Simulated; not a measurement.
Formation energy of Th2TeN2 (La2O2Te-type structure)

Method: r²SCAN, scalar-relativistic; no spin polarisation; PAW, 500 eV, Γ-centred 8×8×8 mesh, 0.05 eV Gaussian smearing; PAW files: the program's generated set soft_2.

The start was a prototype's sites filled with these elements; the Crystallography Open Database holds the compound in this structure.

Symmetry: I4/mmm, No. 139, tetragonal system. The conventional cell has a = 4.103 Å, b = 4.103 Å, c = 13.177 Å, α = 90.00°, β = 90.00°, γ = 90.00°. Th (site symmetry 4mm) has 4 N at 2.35 Å as nearest neighbours. N (site symmetry -4m2) has 4 Th at 2.35 Å as nearest neighbours. Te (site symmetry 4/mmm) has 8 Th at 3.61 Å and 8 N at 3.88 Å and 4 Te at 4.10 Å as nearest neighbours. (Neighbours are counted to 15 % beyond the shortest distance.)

The elements were computed in their standard states (gases as isolated molecules) with the same datasets, cutoff and functional (metals past bismuth relaxed, though not below 94.5 % of their measured volumes, the rest of the way estimated from pressure and bulk modulus). Absolute energies hang on the potentials; compare differences alone.

Energy of the relaxed cell (5 atoms, smearing extrapolated to zero): -34263.964 eV. Elements, in eV/atom: Th -13244.567, N -384.812, Te -6994.823.

Q: What is the formation energy?

A: [-34263.964 − (2 × -13244.567 + 2 × -384.812 + 1 × -6994.823)] / 5 = -2.08 eV/atom, or -200 kJ per mole of atoms.

The value is for 0 K, without zero-point energy and without any correction for the binding of gas molecules. The functional's error in the binding of N₂ enters directly. A negative value shows stability against the elements alone, not against other compounds or structures.

These numbers lack spin–orbit coupling.

Wall times with 5 atoms in the input, where recorded: r2SCAN single point, 38 s; r2SCAN fixed-volume relaxation (5 runs), 39 to 50 s each. They ran on 8 threads (processor not recorded). Launch command: `dft run input.yaml --threads 8 --pin off --max-ram 14336MiB --backend cpu --events-out ev --progress --plain --runs-dir out`. The times give a sense of scale, and aren't a controlled comparison. The program was a development build.
